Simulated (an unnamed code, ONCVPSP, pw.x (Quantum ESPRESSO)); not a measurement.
From atom to crystal: ONCV potential for silicon (Si)

silicon, optimised norm-conserving Vanderbilt (ONCV), made with ONCVPSP 4.0.1.1 (patched build) (PBE, scalar-relativistic). Core [Ne], reference 3s2 3p2. Waves: 3s: rc 1.80 bohr, ncon 5, nbas 8, qcut 4.1 1/bohr, 1 projector; 3p: rc 2.10 bohr, ncon 5, nbas 8, qcut 4.2 1/bohr, 3 projectors, debl 1.6 Ha; d scattering state at 0.33 Ha: rc 1.90 bohr, ncon 4, nbas 8, qcut 5.4 1/bohr, 3 projectors, debl 0.9 Ha. Local part: polynomial inside 1.30 bohr (lpopt 5, dvloc0 1 Ha). Core correction: Teter function fitted to the true core (icmod 2), fcfact 0.6.

Atomic tests: cutoffs needed: 7.8 Ha and 16 Ha (the cutoffs (Ha) at which the residual kinetic energy of the hardest occupied pseudo-wave falls to 1 and 0.1 mHa per electron) The cutoffs count occupied waves only; projector 3 of the p channel, the hardest unoccupied one, needs 41 Ha at the loose tolerance.; ghost test: no bound ghost flagged; GHOST(+) flagged for s at 6.2 eV; largest excitation error: +210 meV (all-electron minus pseudo) for 3s1 3p0, out of 4 test configurations.

Crystal test: bcc Si in pw.x 7.5, no spin, 15³ k-points, Fermi–Dirac smearing 0.01 Ry, cutoffs 50/200 Ry. The reference is all-electron LAPW (unnamed code) with the same functional, mesh and smearing; V0 and B0 come from Birch–Murnaghan fits to the pressures at five volumes. Errors are pseudo minus all-electron; Δ is the rms difference of the E(V) curves that follow from these fits, minima aligned, over ±6 % about the mean V0. Mesh and smearing are coarse, so the numbers serve the comparison and aren't converged zero-temperature values; the lattice is a test structure that the element need not adopt.

```
V (Å³/atom)  P all-electron (GPa)  P pseudo (GPa)
     13.863                  5.77            5.33
     14.228                  2.88            2.49
     14.593                  0.35            0.00
     14.958                 -1.86           -2.17
     15.323                 -3.80           -4.07
```

All-electron: a0 = 3.083 Å (V0 = 14.65 Å³/atom), B0 = 93.0 GPa.

Pseudopotential: mean pressure error (GPa): -0.35; a0 (Å): 3.079; a0 error (%): -0.12; B0 error (%): -0.1; Δ (meV/atom): 1.1. The generator flags a localised state at positive energy (s at 6 eV).

Question: At the middle volume, how do free energy and pressure move when the wave cutoff is lowered (ecutrho kept at four times it)?

Answer:

| cutoff (Ry) | shift of F (meV/atom) | shift of P (GPa) |
| --- | --- | --- |
| 22 | +17.6 | -0.10 |
| 30 | +10.0 | -0.15 |
| 40 | +2.1 | -0.08 |

The run at the middle volume (120 k-points, 5 iterations) took about 6.1 s on one core of a shared host (Neoverse-V2, 96 threads, 742 GiB, load 75).
